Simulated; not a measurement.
Computed with DFT PBE, scalar-relativistic, plane waves, PAW. All cells share a 420 eV cutoff and Γ-centred k meshes spaced at most about 0.3 Å⁻¹ (about 0.25 or finer for metals, 2π included). No spin polarisation.

All energies are static (0 K, no zero-point motion).

Compare these two cells of GaSbTe₄, each relaxed at this level.

A.

```xyz
6
Lattice="4.2251 0.0000 0.0000 0.0000 4.2251 0.0000 0.0000 0.0000 12.0723" Properties=species:S:1:pos:R:3 pbc="T T T"
Ga    0.0000    0.0000    0.0000
Sb    2.1126    2.1126    6.0362
Te    2.1126    2.1126    0.0000
Te    2.1126    2.1126    9.0994
Te    2.1126    2.1126    2.9729
Te    0.0000    0.0000    6.0362
```

B.

```xyz
6
Lattice="4.7088 0.0000 0.0000 0.0000 4.7088 0.0000 0.0000 0.0000 9.0731" Properties=species:S:1:pos:R:3 pbc="T T T"
Ga    2.3544    2.3544    4.5366
Sb    0.0000    0.0000    0.0000
Te    2.3544    0.0000    6.8762
Te    0.0000    2.3544    2.1969
Te    2.3544    0.0000    2.1969
Te    0.0000    2.3544    6.8762
```

**Question.** Which would you expect to be lower, and how large is the difference?

**Answer.** B is lower, by 128 meV/atom. A has space group P4/mmm (No. 123), 35.9 Å³/atom and no gap on its mesh; B has space group P4/mmm (No. 123), 33.5 Å³/atom and no gap. Counting Sb or Te atoms around Ga (for each partner element, those within 1.25 times its shortest distance or 1.15 times the sum of covalent radii, where it is the nearest in units of that sum or under 1.3; the shortest distance is added where it exceeds 1.18 times the sum of covalent radii), A has Ga 4 and B has Ga 8 from 3.3 Å. A holds Te–Te units of three or more atoms (shortest 2.97 Å); in B the shortest Te–Te distance is 3.33 Å, near bonding range too. The denser one is the lower, and pressure would at first widen the difference. Even the lower one lies +0.12 eV/atom against the reference forms of the elements (uncorrected), so neither is stable at this level. In A, around Ga lie 4 Te at 2.99 Å; around Sb lie 6 Te at 2.99–3.06 Å; around Te on a site of symmetry 4/mmm lie 2 Te at 2.97 Å and 4 Ga at 2.99 Å; 2 more sites not described. In B, Ga is surrounded by 8 Te at 3.32 Å; Sb is surrounded by 8 Te at 3.22 Å; around Te lie 2 Sb at 3.22 Å, 2 Ga at 3.32 Å and 4 Te at 3.33 Å. Both come from invented guesses.

These runs have no spin–orbit coupling, which can matter for Sb and Te. Cells relaxed within their symmetry can be saddle points.
